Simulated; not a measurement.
Structures of RbBaCl3: which is lowest?

Plane-wave DFT with scalar-relativistic PAW potentials, cutoff 420 eV, Γ-centred meshes chosen by cell and gap, Gaussian smearing with energies taken to zero width. Every cell was relaxed (cell and atoms) in a run of its own, within the symmetry of its start. Functional: PBE.

Relaxed structures (starts from databases or built by putting these elements on another compound's sites):
A. P6_3/mmc, 10 atoms in the computed cell, a = 7.717 Å, c = 8.162 Å; sites (symmetry × multiplicity) Rb -6m2 × 2, Ba -3m. × 2, Cl mm2 × 6; start: built
B. P4mm, 5 atoms in the computed cell, a = 5.063 Å, c = 8.256 Å; sites (symmetry × multiplicity) Rb 4mm × 1, Ba 4mm × 1, Cl 2mm. × 2 + 4mm × 1; start: built

Problem. Rank them by energy. Could pressure change the order?

Solution.
| structure | group | E − E(lowest) (meV/atom) | V (Å³/atom) | gap on mesh (eV) |
| --- | --- | --- | --- | --- |
| A | P6_3/mmc | 0.0 | 42.09 | 4.03 |
| B | P4mm | 17.4 | 42.32 | 3.71 |

A is lowest, 17 meV/atom under B. The lowest is also the densest of these, so pressure wouldn't bring one of the others in at first order. Other structures may lie lower than all of these, and vibrations aren't counted.

Spin-orbit coupling is left out, which matters for the bands of heavy elements.

Of two timed runs behind this (PBE cell relaxation; inputs of 5 to 10 atoms), the shorter took 66 s of wall time and the longer 1.9 min, on one thread of AMD EPYC 7R43 (Zen 3) or Arm Neoverse V1. Launch command: `dft run input.yaml --threads 1 --pin off --max-ram 2560MiB --backend cpu --events-out ev --progress --plain --runs-dir out`. The hosts were shared, so the times are rough. The program was a development build.
